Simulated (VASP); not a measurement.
Here is a VASP 6.6.1 calculation.

INCAR

```
SYSTEM = H2CO
PREC = Accurate ; ENCUT = 520
EDIFF = 1E-7 ; ISMEAR = 0
SIGMA = 0.01 ; LREAL = .FALSE.
LASPH = .TRUE. ; NELM = 100
ALGO = Normal ; ISIF = 2
LWAVE = .FALSE. ; LCHARG = .FALSE.
GGA = PE ; NBANDS = 22
```

File KPOINTS:

```
regular mesh
0
G
  1 1 1
  0 0 0
```

File POSCAR:

```
H2CO
1.0
   13.0000000000      0.0000000000      0.0000000000
    0.0000000000     12.0000000000      0.0000000000
    0.0000000000      0.0000000000     12.0000000000
C O H
2 2 4
Direct
    0.4250846200      0.5442375000      0.4648041700
    0.5088000000      0.5236958300      0.5251541700
    0.5890461500      0.5934541700      0.5311375000
    0.5260076900      0.4320708300      0.5882375000
    0.4195384600      0.6203875000      0.4174291700
    0.3621769200      0.4854625000      0.4625375000
    0.6398230800      0.5605708300      0.5794208300
    0.4676923100      0.3831125000      0.5827958300
```

Potentials or basis: VASP PAW PBE potentials, release 64 (C, O, H).

Command:

```sh
$ cat potpaw_PBE.64/C/POTCAR potpaw_PBE.64/O/POTCAR potpaw_PBE.64/H/POTCAR > POTCAR
$ mpirun -np 1 vasp_gam > vasp.out
```

**Question.** Estimate the gap between the frontier levels.

**Answer.** 4.22 eV.

**Question.** Predict the largest force.

**Answer.** 0.839 eV/Å.

Forces in eV/Å, atoms in the order of the input:
```
C   -0.365  0.110 -0.255
C   -0.238  0.021 -0.140
O    0.260  0.742 -0.291
O    0.561 -0.327  0.490
H   -0.040  0.187 -0.131
H   -0.176 -0.135 -0.016
H    0.441 -0.202  0.353
H   -0.443 -0.396 -0.009
```

A hybrid or GW would open this gap; PBE tends to underestimate it.

The PBE single point behind this (8 atoms in its input) took 2.6 min (wall time) on one MPI rank of Intel Xeon 6975P-C (Granite Rapids). The host was shared with other jobs.
